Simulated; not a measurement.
**AlPt3: the lowest state among those tried**

We look at AlPt3: a test cell of our own (not relaxed), with 4 atoms per cell.

```
Al Pt
1.0
     4.00057    0.00000    0.00000
     0.00000    4.00057    0.00000
     0.00000    0.00000    4.00057
Al Pt
1 3
Cartesian
  0.0000 0.0000 0.0000
  2.0003 2.0003 0.0000
  2.0003 0.0000 2.0003
  0.0000 2.0003 2.0003
```

Numbers behind element symbols give the atom's place in this list.

The calculation used an electronic-structure code, DFT, PBE, PAW (an earlier, harder data set), plane waves, scalar-relativistic.

| Item | Value |
| --- | --- |
| Plane-wave cutoff | 900 eV |
| k-point mesh | 1×1×1 (Γ-centred) |
| Occupations | Fermi–Dirac smearing, 0.1 eV |
| Valence electrons | 65 |

The total moment includes the space between the atomic spheres.

One k-point is far from converged for this cell: the case tests the SCF and predicts nothing for the material.

Orders that need a larger cell or non-collinear spins weren't tried. Sign patterns typed on Pt2 Pt3 Pt4: +-+; other orders that fit weren't typed. No run without spin polarisation was made.

**Question.** Predict the lowest-energy solution among 6 converged runs.

**Answer.** Ferromagnetic, site moments Al1 0.67, Pt2 1.03, Pt3 1.03, Pt4 1.03 μB, total 5.00 μB per cell.

Cost: 3 timed runs behind this (PBE single point; inputs of 4 atoms) took 1.9 to 7 s of wall time each, on 2 threads (processor not recorded). The program was a development build.
